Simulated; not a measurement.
**InP3: 113In nuclear quadrupole resonance**

Cell: a structure deposited in the COD whose atoms were relaxed with PBE, the cell held.

Space group R-3m:H (No. 166); a = 7.4490, c = 9.8850 Å, γ = 120.00°.

```csv
site,Wyckoff,site symmetry,x,y,z
In,6c,3m,0.0000,0.0000,0.2741
P,18h,.m,0.1845,0.8155,0.6108
```

One atom of each set is listed; the run and its k-mesh use a cell of 8 atoms with edges of 5.42, 5.42, 5.42 Å.

The numbers come from a DFT calculation (PBEsol, plane waves and PAW, scalar-relativistic, 420 eV cutoff, Γ-centred 9×9×9 k-points, Fermi–Dirac smearing 0.05 eV).

113In: I = 9/2, Q = 761.0 mb (year-2017 value). Static lattice, zero field.

Problem. The simulated lines lie at 4.35, 8.69, 13.0, 17.4 MHz. What are |C_Q|, η and |V_zz| at In?

Solution. For I = 9/2 and η = 0 the lines are |C_Q|/24 times 1, 2, 3 and 4; η shifts the lowest up most. Here |C_Q| = 104 MHz, η = 0.00 and |V_zz| = 5.67 × 10²¹ V/m². The calculation gives V_zz positive; the lines don't show the sign. The site has 6 P at 2.64–2.89 Å.

An axis of threefold or higher order runs through In, so V_zz lies along it and η is zero.

The run finds no gap above 0.1 eV (a metal, or nearly one), so the gradients can move by 10 % or more with the k-mesh. Without spin–orbit coupling (the program notes it for In) the gradients can shift by some per cent, and by up to a factor of two, as the program warns.

The run took 26 s of wall time (26 s of CPU time) and 0.71 GiB at its peak, on 1 thread of Intel Xeon Platinum 8488C (Sapphire Rapids) (x86_64; 16 cores open to the job, memory cap 3.0 GiB, no GPU), a shared host with a load of 0.3 a core.
